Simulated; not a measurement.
Input

```yaml
crystal:
  lattice:
    - [-1.5825227843, 1.5825227843, 1.5825227843]
    - [1.5825227843, -1.5825227843, 1.5825227843]
    - [1.5825227843, 1.5825227843, -1.5825227843]
  atoms:
    - { symbol: Os, position: [0.0, 0.0, 0.0] }
hamiltonian:
  xc: lda
  pseudopotentials:
    kind: paw
    paw:
      Os: "pseudopotentials/Os.paw"
basis:
  ecutwfc: 420
  fft_grid_basis: typed
kpoints:
  mp_grid: { grid: [16, 16, 16], shift: [0, 0, 0] }
magnetization:
  spin_polarized: false
scf:
  occupations: { method: fermi_dirac, width: 0.1 }
  lower_state_search: "off"
output:
  stress: true
  write_density: true
  write_potential: true
  elf: true
  volumetric_format: npy
```

Output

```
Warning: the record states the generating functional pbe (its physics header spells it `PBE`), which answers neither for hamiltonian.xc's functional nor for the lda family's — results may be inconsistent (PPs are generated against a specific XC)
Engine: dft, x86_64-unknown-linux-gnu
Pseudopotentials: kind: paw
Pseudopotential: Os, paw, valence charge 16, recommended cutoff 420 eV (normal) 
Functional definition: SPW92
  exchange = slater_x
  correlation = pw_c
Crystal: 1 atoms, lattice volume = 15.853 Å³
Basis set: ecut = 420 eV, 321 PW (Γ)
Bands: 12, of which v1, the nominal top of the filled ones, is band 8 counted from 1 (7 counted from 0)
Symmetry: 48 space group operations
Space group: Im-3m (ITA 229), of the structure as read, at distance tolerance 2.5e-5 Å
k-points: 145 of 4096
Non-local potential: Os, projectors of the file, l = 0: 3, l = 1: 2, l = 2: 2, l = 3: 1
PAW form: soft (Blöchl's): semilocal exchange-correlation on the pseudo side does not see the compensation charge
PAW frozen core: Os, regenerated for the run's functional, and the local potential with it (the file was generated under x = pbe(κ = 0.804, μ = 0.2195149727645171), c = pbe(β = 0.06672455060314922))
PAW one-centre angular grid: Os, 590 points (default); XC on 64 Gauss nodes
Initial density: superposition of atomic densities (neutral atoms: chi_scale 0, normalization atom), corrected by the library's trained network
Initial wavefunctions: pseudopotential atomic-orbital guess
Functional: x = slater, c = lda
SCF iter   1: F=—  HF=-11117.367402 eV  |F-HF|=—  |Δ(HF+E_count)|=         —  Δρ=5.87e-3  dr2=1.33e-3  ethr=1.77e-3  ⟨swp⟩=5.0  Hψ=8765  notcnv=0
SCF iter   2: F=—  HF=-11117.366951 eV  |F-HF|=—  |Δ(HF+E_count)|=   4.50e-4  Δρ=2.76e-3  dr2=2.01e-4  ethr=8.34e-6  ⟨swp⟩=2.1  Hψ=3476  notcnv=0
SCF iter   3: F=—  HF=-11117.367026 eV  |F-HF|=—  |Δ(HF+E_count)|=   7.43e-5  Δρ=6.86e-4  dr2=1.43e-5  ethr=1.26e-6  ⟨swp⟩=1.0  Hψ=1740  notcnv=0
SCF iter   4: F=—  HF=-11117.367030 eV  |F-HF|=—  |Δ(HF+E_count)|=   4.22e-6  Δρ=4.57e-5  dr2=1.37e-7  ethr=8.95e-8  ⟨swp⟩=2.4  Hψ=2373  notcnv=0
iter 5 did not close the SCF: its close was put off for the readings that it lacked (scf_convergence_deferred on its scf_iter line)
SCF iter   5: F=-11117.367030 eV  HF=-11117.367030 eV  |F-HF|=2.26e-8  |Δ(HF+E_count)|=   1.38e-8  Δρ=1.50e-5  dr2=3.07e-8  ethr=8.59e-10  ⟨swp⟩=2.0  Hψ=2353  notcnv=0
SCF iter   6: F=-11117.367030 eV  HF=-11117.367030 eV  |F-HF|=2.27e-9  |Δ(HF+E_count)|=   1.07e-8  Δρ=4.69e-6  dr2=3.10e-9  ethr=1.92e-10  ⟨swp⟩=4.3  Hψ=8453  notcnv=0
SCF 1 converged in 6 iterations: F = -11117.367030 eV  dr2 = 3.10e-9
SCF converged after 6 iterations
Free energy (F): -11117.367030 eV
Harris-Foulkes:  -11117.367030 eV  (|F-HF|=2.27e-9)
Internal energy: -11117.309507 eV  (E = F + TS)
E sigma→0 (E₀):  -11117.338268 eV
Entropy (-TS):   -0.057523 eV (-57.523 meV/atom)
Fermi energy:    22.239974 eV
--- Per-component energies (eV) ---
  E_band       = -120.896230
  E_kinetic    = 559.527491
  E_local      = -915.523902  (includes V_loc(G=0)·N_el)
  E_nonlocal   = 4.337128
  E_hartree    = 363.681181
  E_xc         = -263.286736
  E_vxc        = -281.553506  (∫ρ·V_xc dr)
  E_paw        = -8747.110837  (= ΣΔE_a)
  E_vpaw       = -215.047566  (= ΣTr[D̂ρ^β])
  E_aug_tail   = -0.000080  (compensation charges beyond the density's cutoff)
  E_ewald      = -2119.296486
  E_core_change = 0.362734  (= ΣΔE_core)
  E_smearing   = -0.057523  (= −TS)
  E_closure    = 0.000000  (closes the sum)
  Σ components = -11117.367030   (vs F -11117.367030, Δ=0.00e0)
--- Stress (GPa, compression-positive) ---
      -34.314679       0.000000      -0.000000
       -0.000000     -34.314679       0.000000
       -0.000000       0.000000     -34.314679
  P = ⅓ Tr σ = -34.3147 GPa (-343.147 kbar)
--- Band table (eV; the first three rows and the last of 145) ---
  k-point 0: bands = ["-64.3434", "-23.3191", "-23.3191", "-23.3191", "12.1237", "19.2855", "19.2855", "19.2855", "22.1853", "22.1853", "37.5828", "37.5828"]
  k-point 1: bands = ["-64.3411", "-23.3475", "-23.3286", "-23.3190", "12.2948", "19.2027", "19.2771", "19.4380", "22.0687", "22.1902", "37.6941", "37.8547"]
  k-point 2: bands = ["-64.3344", "-23.4280", "-23.3555", "-23.3189", "12.7875", "18.9748", "19.2289", "19.8882", "21.8206", "22.2099", "37.9094", "38.4509"]
  k-point 144: bands = ["-64.2335", "-23.8393", "-23.8393", "-23.8393", "15.8210", "15.8210", "24.3379", "24.3379", "24.3379", "29.5792", "29.5792", "29.5792"]
```

The run behind this took 1.7 s (wall time) on 2 threads of Intel Xeon Platinum 8488C (Sapphire Rapids). The host was shared with other jobs. The program was a development build.
